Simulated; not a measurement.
Computed with DFT PBE, scalar-relativistic, plane waves, PAW. All cells share a 420 eV cutoff and Γ-centred k meshes spaced about 0.3 Å⁻¹ or finer (0.25 for metals, 2π included). No spin polarisation in the final relaxations.

All energies are static (0 K, no zero-point motion). All come from trial cells, and lower structures may exist.

Task: These unrelaxed guesses for HfHCl₃ are each relaxed within their symmetry. Order them by the energy at which they end, lowest first.
1.

```
CELL_PARAMETERS angstrom
6.10000 0.00000 0.00000
0.00000 6.80000 0.00000
-1.79062 0.00000 5.20035
ATOMIC_POSITIONS crystal
Hf 0.00000 0.84000 0.75000
Hf 0.00000 0.16000 0.25000
H 0.17000 0.87500 0.15700
H 0.17000 0.12500 0.65700
Cl 0.22000 0.62500 0.65700
Cl 0.78000 0.62500 0.84300
Cl 0.78000 0.87500 0.34300
Cl 0.22000 0.37500 0.15700
Cl 0.78000 0.37500 0.34300
Cl 0.78000 0.12500 0.84300
```

2.

```
CELL_PARAMETERS angstrom
7.90000 0.00000 0.00000
-3.95000 6.84160 0.00000
0.00000 0.00000 4.00000
ATOMIC_POSITIONS crystal
Hf 0.33333 0.66667 0.25000
Hf 0.66667 0.33333 0.75000
H 0.33333 0.66667 0.75000
H 0.66667 0.33333 0.25000
Cl 0.37500 0.38600 0.25000
Cl 0.01100 0.62500 0.25000
Cl 0.61400 0.98900 0.25000
Cl 0.38600 0.01100 0.75000
Cl 0.62500 0.61400 0.75000
Cl 0.98900 0.37500 0.75000
```

3.

```
CELL_PARAMETERS angstrom
-1.95000 2.45000 5.65000
1.95000 -2.45000 5.65000
1.95000 2.45000 -5.65000
ATOMIC_POSITIONS crystal
Hf 0.00000 0.00000 0.00000
H 0.00000 0.50000 0.50000
Cl 0.79200 0.79200 0.00000
Cl 0.20800 0.20800 0.00000
Cl 0.50000 0.00000 0.50000
```

Result: 1 (ends in Pc, 0 meV/atom), 2 (ends in P6_3/m, 54 meV/atom), 3 (ends in Immm, 116 meV/atom).

Weakly bound directions are ill-defined at this level, which has no dispersion term (Pc, P6_3/m, Immm), and this can change margins and order among such cells. These runs have no spin–orbit coupling, which can matter for Hf. With hydrogen, zero-point motion can shift such differences by 10 meV/atom or more. With atoms moved at random, Pc and P6_3/m came back. Without a clear test, and held by symmetry: Immm. Some types were kept out of the candidates beforehand, so the set may lack a known form.

Run times: 6 of the runs behind this (PBE cell relaxation; inputs of 5 to 10 atoms) took 16 to 75 s of wall time each (median 35 s), on one thread of Intel Xeon 6975P-C (Granite Rapids). Launch command: `dft run input.yaml --threads 1 --pin off --max-ram 2560MiB --backend cpu --events-out ev --progress --plain --runs-dir out`. The hosts were shared with other jobs. The program was a development build.
